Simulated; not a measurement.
# What strain does to Cd₂SeS (ordering on zincblende)

An ordered 4-atom cell of Cd₂SeS on the zincblende lattice (R3m), relaxed with r2SCAN in a PAW code. Space group R3m (No. 160), trigonal; conventional cell a = 4.245 Å, c = 20.827 Å, 27.09 Å³ an atom. S has 4 Cd at 2.54–2.57 Å; Se has 4 Cd at 2.63–2.66 Å; Cd has 3 S at 2.57 Å and 1 Se at 2.66 Å; Cd has 1 S at 2.54 Å and 3 Se at 2.63 Å.

The axes x, y and z are those of this cell:
```xyz
4
Lattice="2.1226 1.2255 6.9424 -2.1226 1.2255 6.9424 0.0000 -2.4510 6.9424" Properties=species:S:1:pos:R:3 pbc="T T T"
S     0.0000    0.0000   -0.0143
Se    0.0000    0.0000   10.4315
Cd    0.0000    0.0000   13.0874
Cd    0.0000    0.0000    2.5293
```

Unstrained: With PBE the gap is 0.682 eV and direct, at Γ. With r2SCAN the gap is 1.140 eV and direct, at Γ. Meshes: PBE 8×8×8, r2SCAN 8×8×8. Strains are changes of length per length. After each strain the atoms were relaxed again with r2SCAN in this cell and within any symmetry left, so distortions that break it or need a larger cell weren't tested; points keep the names that they have in the unstrained zone. Values at 0 K without nuclear motion; spin polarisation is off, and the phase may be a hypothetical one.

Changes of the least gap in eV (an overlap counts as a negative gap):
```tsv
strain	volume change (%)	space group	PBE	r2SCAN	energy rise, r2SCAN (meV/atom)
uniaxial -2.74 % along x	-2.7	Cm	-0.038	–	–
```

Uniaxial -2.74 % along x, other directions held. PBE: the gap goes from 0.682 to 0.644 eV (-0.038 eV); with PBE the top three valence levels at Γ, grouped 2+1 from the top over 148 meV, become 1+1+1 over 280 meV. Stress change with PBE, compression positive: xx +2.29, yy +1.31, zz +1.18, yz -0.18 GPa.

Spin-orbit coupling is left out.

The splittings at Γ are without spin-orbit coupling, which is tenths of an eV in such compounds, regroups them and changes the shifts of the gap.

Wall-clock times with 4 atoms in the input: PBE single point, 37 s on 4 threads; PBE band structure, 39 s on 2 threads; PBE relaxation, 41 s on 2 threads; r2SCAN single point, 62 s on 2 threads; r2SCAN relaxation, 98 s on 2 threads. They ran on Arm Neoverse N1 (where recorded). Launch command of the longest: `dft run input.yaml --threads 2 --pin off --max-ram 2211MiB --backend cpu --events-out ev --progress --plain --runs-dir out`. This isn't a like-for-like benchmark. Some hosts were shared, and the program was a development build.
